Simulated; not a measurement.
Here is a calculation.

Contents of input:

```
crystal:
  lattice:
    - [0.0, 3.17383, 3.17383]
    - [3.17383, 0.0, 3.17383]
    - [3.17383, 3.17383, 0.0]
  atoms:
    - { symbol: Ge, position: [0.0, 0.0, 0.0] }
    - { symbol: Se, position: [0.75, 0.75, 0.75] }
hamiltonian:
  xc:
    exchange: hjs_pbesol
    correlation: pbesol
    exx: { coeff: 0.25, omega: 0.207 }
  pseudopotentials: { kind: paw }
kpoints:
  mp_grid: { grid: [4, 4, 4] }
scf:
  occupations: { method: fermi_dirac, width: 0.05 }
output:
  forces: true
  stress: true
  eigenvalues: true
  write_density: true
  write_potential: true
  elf: true
  volumetric_format: npy
relax:
  f_tol: 0.01
  max_steps: 40
  cell: { stress_tol: 0.05 }
```

Question: Predict the relaxed cell.

Answer: a = 4.364 Å, b = 4.364 Å, c = 4.364 Å, α = 60.00°, β = 60.00°, γ = 60.00°.

Question: What does it give for the band gap on the k mesh?

Answer: None (metal or under the smearing width).

Question: Predict the space group after relaxing (to 0.05 Å).

Answer: F-43m (No. 216).

Final structure:
```yaml
crystal:
  lattice:
    - [0.00000, 3.08596, 3.08596]
    - [3.08596, 0.00000, 3.08596]
    - [3.08596, 3.08596, 0.00000]
  atoms:
    - { symbol: Ge, position: [0.00000, 0.00000, 0.00000] }
    - { symbol: Se, position: [0.75000, 0.75000, 0.75000] }
```

Caveat: the k mesh is coarse (spacing up to 0.43 Å⁻¹), so the values aren't converged, least of all with exact exchange.

Run time: the HSEsol cell relaxation behind this (2 atoms in its input) needed 30 s of wall time on one NVIDIA H100 GPU, with 2 threads of AMD EPYC 7R13 (Zen 3). The host was shared, and the program was a development build.
